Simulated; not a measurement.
Method: DFT PBE, scalar-relativistic, plane waves, PAW. All cells share a 420 eV cutoff and Γ-centred k meshes spaced about 0.3 Å⁻¹ or finer (0.25 for metals, 2π included). No spin polarisation.

A search over trial structures of Si6Ge gave this relaxed cell.

```
CELL_PARAMETERS angstrom
5.90126 0.00000 -0.00296
0.00000 3.81434 0.00000
-2.95001 0.00000 5.96670
ATOMIC_POSITIONS crystal
Si 0.42166 0.50000 0.42390
Si 0.98084 0.50000 0.36373
Si 0.51291 0.50000 0.11162
Si 0.63569 0.00000 0.64224
Si 0.01235 0.00000 0.58899
Si 0.43004 0.00000 0.88503
Ge 0.01019 0.50000 0.99186
```

Wave vectors count in units of this cell's reciprocal vectors.

Question: Does it survive phonon and random-displacement tests?

Answer: No. The phonons on a 1×2×1 q mesh of the computed 7-atom cell go imaginary, to 104i cm⁻¹ at q = (0.00, -0.50, 0.00). (Phonon run: 6×8×6 k mesh, Gaussian smearing of 0.10 eV.) With atoms moved at random and symmetry off, it falls by 35 meV/atom into Pm (No. 6). Conventional cell: a = 5.944 Å, b = 7.729 Å, c = 6.619 Å, β = 116.2°. Si on a site of symmetry 1 is surrounded by 4 Si at 2.38–2.50 Å and 1 Ge at 2.73 Å; around Si on a second site of symmetry 1 lie 4 Si at 2.37–2.50 Å and 1 Ge at 2.62 Å; around Si on a third site of symmetry 1 lie 4 Si at 2.35–2.45 Å and 1 Ge at 2.91 Å; around Ge lie 2 Si at 2.62–2.73 Å, 1 Ge at 2.67 Å, 3 Si at 2.91–3.00 Å and 2 Si at 3.21–3.27 Å; 6 more sites not described.

```cif
data_structure
_symmetry_space_group_name_H-M 'Pm'
_symmetry_Int_Tables_number 6
_cell_length_a 5.9436
_cell_length_b 7.7290
_cell_length_c 6.6189
_cell_angle_alpha 90.000
_cell_angle_beta 116.202
_cell_angle_gamma 90.000
_cell_volume 272.81
loop_
_atom_site_label
_atom_site_type_symbol
_atom_site_symmetry_multiplicity
_atom_site_Wyckoff_symbol
_atom_site_fract_x
_atom_site_fract_y
_atom_site_fract_z
_atom_site_occupancy
Si1 Si 2 c 0.41481 0.75092 0.40833 1
Si2 Si 2 c 0.97991 0.75183 0.37793 1
Si3 Si 2 c 0.53515 0.74931 0.11026 1
Si4 Si 1 a 0.61285 0.00000 0.62370 1
Si5 Si 1 b 0.61455 0.50000 0.62101 1
Si6 Si 1 b 0.00951 0.50000 0.59986 1
Si7 Si 1 a 0.01054 0.00000 0.59864 1
Si8 Si 1 b 0.43439 0.50000 0.88117 1
Si9 Si 1 a 0.43305 0.00000 0.88573 1
Ge1 Ge 2 c 0.01596 0.82744 0.00733 1
```

Phonons of metals hang on the k mesh and the smearing.

Wall time of the runs, where recorded: PBE phonon run, 5.7 min on 3 threads; PBE cell relaxation (2 runs, 7 to 14 atoms), 2.3 to 9.2 min each on 1 to 4 threads. They ran on Intel Xeon Platinum 8488C (Sapphire Rapids). Launch command of the longest: `dft run input.yaml --threads 1 --pin off --max-ram 2560MiB --backend cpu --events-out ev --progress --plain --runs-dir out`. The times give a sense of scale, and aren't a controlled comparison. The hosts were shared, and the program was a development build.
